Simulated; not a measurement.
Method: DFT PBE, scalar-relativistic, plane waves, PAW. Cutoff 420 eV, Γ-centred meshes of about 0.25 Å⁻¹ or finer for metals and 0.3 Å⁻¹ for insulators (2π included), Gaussian smearing. No spin polarisation.

Relaxed structures of Ir4Pt3, with energies over the first row. Coordination counts all near atoms (those within 1.25 times the shortest distance at each site; a plus sign parts nearer from farther groups; a slash parts the counts of unlike sites).

```tsv
#	form	sites	V (Å³/atom)	coordination	ΔE (meV/atom)
1	Im-3m	Ir 8c; Pt 6b	16.6	Ir 6+6, Pt 8+4	0
2	P4/mmm	Ir 4i; Pt 2e, 1a	17.5	Ir 7, Pt 6/8	38
```

A further structure, relaxed alike:

```
Ir Pt
1.0
     2.77112    0.00000    0.00000
    -1.38556    2.39986    0.00000
     0.00000    0.00000   15.80703
Ir Pt
4 3
Direct
  0.33333 0.66667 0.35900
  0.66667 0.33333 0.64100
  0.66667 0.33333 0.93220
  0.33333 0.66667 0.06780
  0.00000 0.00000 0.21302
  0.00000 0.00000 0.78698
  0.00000 0.00000 0.50000
```

Problem. Where does it fall in the ranking, and at what energy?

Solution. It is the lowest, 497 meV/atom below row 1, with space group P-3m1 (No. 164) and 15.0 Å³/atom. Counting all near atoms, this cell has Ir 12, Pt 12 and row 1 has Ir 6+6, Pt 8+4. Ir on its first site has 6 Pt at 2.74–2.81 Å and 6 Ir at 2.77 Å; Ir on its second site is surrounded by 9 Ir at 2.67–2.77 Å and 3 Pt at 2.80 Å; around Pt on a site of symmetry 3m lie 6 Pt at 2.77 Å and 6 Ir at 2.80–2.81 Å; Pt on a site of symmetry -3m has 6 Ir at 2.74 Å and 6 Pt at 2.77 Å.

Even the lowest cell shown lies +0.11 eV/atom against the elements' standard structures at this level. Spin–orbit coupling, which can matter for Ir and Pt, is left out. Trial moments fell under 0.15 μB along the way in P-3m1, Im-3m and P4/mmm; another start might hold them. With atoms moved at random, the further cell came back. Row 1 and row 2 had no clear such test and can be saddle points. Some structure types and database cells were kept out of the candidates from the start, so a known form may be missing.

Wall-clock times, where recorded: PBE single point (3 runs, 7 atoms), 13 to 40 s each on one thread; PBE cell relaxation (3 runs, 7 atoms), 58 s to 2 min each on one thread; PBE phonon run, 22 min on 3 threads. They ran on Arm Neoverse V2. Launch command of the longest: `dft run input.yaml --threads 3 --pin off --max-ram 7680MiB --backend cpu --events-out ev --progress --plain --runs-dir out`. This isn't a like-for-like benchmark. The hosts were shared, and the program was a development build.
